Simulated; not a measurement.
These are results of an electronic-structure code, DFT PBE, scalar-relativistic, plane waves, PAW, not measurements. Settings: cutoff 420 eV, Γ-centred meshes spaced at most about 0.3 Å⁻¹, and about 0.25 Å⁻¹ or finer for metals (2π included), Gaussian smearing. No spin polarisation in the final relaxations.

These are static total energies at zero pressure.

Compare these two cells of AsSe₃, each relaxed at this level.

A.

```xyz
8
Lattice="7.4840 0.0000 0.0000 -3.7420 6.4814 0.0000 0.0000 0.0000 3.7298" Properties=species:S:1:pos:R:3 pbc="T T T"
As    0.0000    4.3209    2.7974
As    3.7420    2.1605    0.9325
Se    0.0000    2.3214    0.9325
Se    1.7316    5.3206    0.9325
Se   -1.7316    5.3206    0.9325
Se    3.7420    4.1599    2.7974
Se    2.0104    1.1607    2.7974
Se    5.4736    1.1607    2.7974
```

B.

```xyz
4
Lattice="5.0950 0.0000 0.0000 0.0000 5.0950 0.0000 0.0000 0.0000 5.0950" Properties=species:S:1:pos:R:3 pbc="T T T"
As    0.0000    0.0000    0.0000
Se    0.0000    0.0000    2.5475
Se    0.0000    2.5475    0.0000
Se    2.5475    0.0000    0.0000
```

Question: Which would you expect to be lower, and how large is the difference?

Answer: A is lower, by 0.38 eV/atom. A has space group P6_3/mmc (No. 194), 22.6 Å³/atom and no gap on its mesh; B has the ReO3 type, space group Pm-3m (No. 221), 33.1 Å³/atom and no gap. The denser one is the lower, and pressure would at first widen the difference. Even the lower one lies +0.28 eV/atom against the reference forms of the elements (uncorrected), so neither is stable at this level. In A, As is surrounded by 6 Se at 2.73 Å; Se has 2 As at 2.73 Å and 4 Se at 2.98 Å. In B, As is surrounded by 6 Se at 2.55 Å; Se is surrounded by 2 As at 2.55 Å. Both come from invented guesses. A third cell relaxed alike, in P4/mmm, lies 159 meV/atom below the lower of the two.

In Pm-3m an odd number of electrons in the primitive cell allows no gap without spin; a larger cell or a magnetic state could open one. A magnetic state wasn't ruled out in cells without spin, among them Pm-3m. Cells relaxed within their symmetry can be saddle points.

The preference for A probably comes from selenium–selenium interaction. If every Se were a separate selenide ion, As would have to exceed the highest oxidation state of its group, so the Se p states are left with holes. The open corner-sharing framework of B keeps the Se atoms too far apart to pair. In A, face-sharing trigonal prisms form chains, and the 2.98 Å contacts between chains allow some delocalised p bonding, though they are much too long for normal Se–Se single bonds.

Neither cell gives arsenic its usual environment, a pyramid of short bonds with a stereochemically active lone pair. The six equal As–Se distances, 2.73 Å in A, are instead stretched, which fits the unfavourable energy against the elements. The P4/mmm cell also remains above the elements, so the ordering ranks strained candidates and doesn't identify a ground state. Selenium-poorer arsenic selenides are well-known compounds, and decomposition into one of these plus selenium would be the more demanding test of stability.

Timing: 3 of the runs behind this (PBE cell relaxation; inputs of 4 to 8 atoms) needed 47 s to 3.3 min of wall time each, on one thread of Arm Neoverse V2. Launch command: `dft run input.yaml --threads 1 --pin off --max-ram 2560MiB --backend cpu --events-out ev --progress --plain --runs-dir out`. The hosts were shared with other jobs. The program was a development build.
